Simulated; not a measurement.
The calculation used an electronic-structure code, DFT PBE, scalar-relativistic, plane waves, PAW. Settings: cutoff 420 eV, Γ-centred meshes spaced at most about 0.3 Å⁻¹, and about 0.25 Å⁻¹ or finer for metals (2π included), Gaussian smearing. No spin polarisation.

Temperature and zero-point effects are left out.

Two relaxed structures of Si5Te:

A. Space group P6/mmm (No. 191), hexagonal, a = 5.223 Å, c = 4.486 Å. Si on a site of symmetry mmm has 8 Si at 2.61–2.70 Å and 4 Te at 3.44 Å; Si on a site of symmetry -6m2 is surrounded by 6 Si at 2.70 Å, 3 Si at 3.02 Å and 3 Te at 3.02 Å; Te is surrounded by 6 Si at 3.02 Å and 12 Si at 3.44 Å.

B. Space group P-62m (No. 189), hexagonal, a = 6.112 Å, c = 3.390 Å. Si on a site of symmetry -6 is surrounded by 6 Si at 2.54 Å, 5 Si at 3.39–3.53 Å and 3 Te at 3.53 Å; Si on a site of symmetry m2m is surrounded by 4 Si at 2.54 Å and 2 Te at 2.92 Å; Te has 6 Si at 2.92 Å, 2 Te at 3.39 Å and 6 Si at 3.53 Å.

Question: Which would you expect to be lower, and how large is the difference?

Answer: B is lower, by 163 meV/atom. A has the CaCu5 type, space group P6/mmm (No. 191), 17.7 Å³/atom and no gap on its mesh; B has space group P-62m (No. 189), 18.3 Å³/atom and no gap. Counting Si atoms around Te (those within 1.25 times the shortest such distance or 1.15 times the sum of covalent radii, 1.27 where that leaves under three; a plus sign parts nearer from farther groups; the shortest distance is added where it exceeds 1.18 times the sum of covalent radii), A has Te 6+12 from 3.0 Å and B has Te 6+6. B holds Si–Si bonds in all directions (shortest 2.54 Å); in A the shortest Si–Si distance is 2.61 Å, near bonding range too. The lower one is the more open, so pressure narrows the difference. Even the lower one lies +0.43 eV/atom against the reference forms of the elements (uncorrected), so neither is stable at this level. Both come from invented guesses.

These runs have no spin–orbit coupling, which can matter for Te. Cells relaxed within their symmetry can be saddle points.
